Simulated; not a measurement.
**Two states of CrPdS2**

```
CELL_PARAMETERS angstrom
3.55372 0.00000 0.00000
-1.77686 3.07761 0.00000
-1.77686 1.02587 6.26349
ATOMIC_POSITIONS crystal
S 0.00000 0.00000 0.00000
S 0.13000 0.87000 0.39000
Cr 0.74000 0.26000 0.22000
Pd 0.26000 0.74000 0.78000
```

The numbers come from plane-wave PAW DFT: r2SCAN, with U_eff = 3.29 eV on Cr d (all-electron-ortho-atomic projectors), 500 eV, 6×6×6 Γ-centred k points, fermi-dirac occupations (width 0.0222 eV). Nothing was relaxed.

State A: no moments (no spin polarisation). State B: Cr3 up (collinear spin).

Task: Which state is lower, and how do they differ?

Result: State B is lower by 601.6 meV an atom at zero smearing.

```tsv
state	free energy (meV/atom)	largest moment in a small sphere (μB)	net moment (μB/cell)	gap on mesh (eV)	pressure (GPa)	largest force (eV/Å)
A	601.3	0.00	0.00	metal	-0.3	2.90
B	0.0	3.21	3.09	metal	8.8	3.36
```

Origin: a known structure type with other elements, at an estimated volume, so it need not be a known compound. Caveats: another magnetic order, which this cell may not hold, can open a gap; the k mesh is coarse if the cell is a metal; atoms or cell far from equilibrium; the state breaks the symmetry of the cell.

Of two timed runs behind this (inputs of 4 atoms), the shorter took 79 s of wall time and the longer 3.2 min, on one thread (processor not recorded). The program was a development build.
